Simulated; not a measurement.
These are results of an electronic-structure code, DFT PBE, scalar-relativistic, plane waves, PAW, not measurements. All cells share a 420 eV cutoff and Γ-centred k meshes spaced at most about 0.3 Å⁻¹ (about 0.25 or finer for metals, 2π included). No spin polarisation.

Each guess is relaxed in cell and atoms at zero pressure, on a coarse mesh first where it starts far from rest and then on a converged one. The steps can't lower the symmetry of the start, but it can rise. Energies are static (0 K, no zero-point motion).

Two unrelaxed guesses for CdSb₃O:

A.

```
CELL_PARAMETERS angstrom
5.07395 0.00000 0.00000
0.00000 5.07395 0.00000
0.00000 0.00000 5.07395
ATOMIC_POSITIONS crystal
Cd 0.50000 0.50000 0.50000
Sb 0.00000 0.50000 0.50000
Sb 0.50000 0.00000 0.50000
Sb 0.50000 0.50000 0.00000
O 0.00000 0.00000 0.00000
```

B.

```
CELL_PARAMETERS angstrom
2.20068 1.27056 4.47557
-2.20068 1.27056 4.47557
0.00000 -2.54113 4.47557
ATOMIC_POSITIONS crystal
Cd 0.00000 0.00000 0.00000
Sb 0.50000 0.50000 0.00000
Sb 0.00000 0.50000 0.50000
Sb 0.50000 0.00000 0.50000
O 0.50000 0.50000 0.50000
```

**Question.** Do they relax into the same structure? If not, which is lower?

**Answer.** No. B ends lower, by 1.24 eV/atom. A: Pm-3m at 26.1 Å³/atom → Pm-3m (antiperovskite type) at 32.8 Å³/atom; B: R-3m at 15.0 Å³/atom → R-3m at 23.4 Å³/atom. Counting Cd or Sb atoms around O (for each partner element, those within 1.25 times its shortest distance or 1.15 times the sum of covalent radii, where it is the nearest in units of that sum or under 1.3; the shortest distance is added where it is long for a bond), the end of A has O 12 from 3.9 Å and the end of B has O 6 from 2.5 Å. End of A. Conventional cell: a = 5.473 Å. Around Cd lie 6 Sb at 2.74 Å; Sb has 2 Cd at 2.74 Å, 4 O at 3.87 Å and 8 Sb at 3.87 Å; around O lie 12 Sb at 3.87 Å (long contacts). End of B. Conventional cell: a = 6.525 Å, c = 9.534 Å. Around Cd lie 6 Sb at 3.26 Å and 6 Sb at 3.69 Å; around Sb lie 2 O at 2.46 Å, 4 Sb at 3.26 Å, 2 Cd at 3.26 Å, 4 Sb at 3.69 Å and 2 Cd at 3.69 Å; O has 6 Sb at 2.46 Å.

Ends held by symmetry can be saddle points. Neither end is the lowest form computed: that has space group P4/mmm (No. 123) and lies 40 meV/atom below the better end. Even the lowest of the cells shown lies +0.03 eV/atom against the elements. These runs have no spin–orbit coupling, which can matter for Sb. Some structure types and database cells were kept out of the candidates from the start, so a known form may be missing.
